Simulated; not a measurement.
The elements of this relaxed trial crystal are hidden behind letters.

```
lattice vectors (Å)
  -2.3376    2.3376    2.8855
   2.3376   -2.3376    2.8855
   2.3376    2.3376   -2.8855
fractional positions
X 0.0000 0.0000 0.0000
Z 0.2500 0.7500 0.5000
Z 0.5000 0.5000 0.0000
Q 0.8747 0.4810 0.0875
Q 0.3935 0.7872 0.9125
Q 0.2128 0.1253 0.6062
Q 0.5190 0.6065 0.3938
```

Theory: DFT PBE, scalar-relativistic, plane waves, PAW. The final run on the 7-atom cell used 420 eV, a Γ-centred 10×10×10 mesh, 0.10 eV smearing and no spin polarisation.

```
Space group                                 : I-4 (No. 82)
Conventional cell                           : a = 4.675 Å, c = 5.771 Å
Volume per atom                             : 9.01 Å³
Density                                     : 6.74 g/cm³
Formation energy                            : −0.52 eV/atom
Gap on the 10×10×10 mesh of the 7-atom cell : 0 eV (a metal)
```

Energies are uncorrected and count from the elements' standard states at the same level.

Task: X is a d-block element of period 6, Z is a p-block element of period 2 and Q is a p-block element of period 2. Which elements are they?

Result: X = Hf, Z = B, Q = N, so the formula is HfB2N4. Density times volume gives a mean mass of 6.74 × 9.01/1.6605 = 36.6 u per atom, and this set has 36.6 u. Hf is surrounded by 4 N at 2.17 Å, 4 N at 2.50 Å and 6 B at 2.75–2.89 Å; around B on its first site lie 4 N at 1.56 Å, 4 B at 2.75 Å and 4 Hf at 2.75 Å; N is surrounded by 2 B at 1.54–1.56 Å, 1 Hf at 2.17 Å, 4 N at 2.40–2.44 Å and 1 Hf at 2.50 Å; 1 more site not described. Other sets within the hints have nearly the same mass, so mass alone doesn't settle it; this one was computed.

These runs have no spin–orbit coupling, which can matter for Hf. A structure relaxed within its symmetry needn't be a true minimum. Another cell of the same search, in P1, lies 0.32 eV/atom lower, so this cell isn't the stable form at this level.

Run times: 3 of the runs behind this (PBE cell relaxation; inputs of 7 atoms) took 39 s to 2.2 min of wall time each, on one thread of AMD EPYC 9R45 (Zen 5). Launch command: `dft run input.yaml --threads 1 --pin off --max-ram 2560MiB --backend cpu --events-out ev --progress --plain --runs-dir out`. The hosts were shared, so the times are rough. The program was a development build.
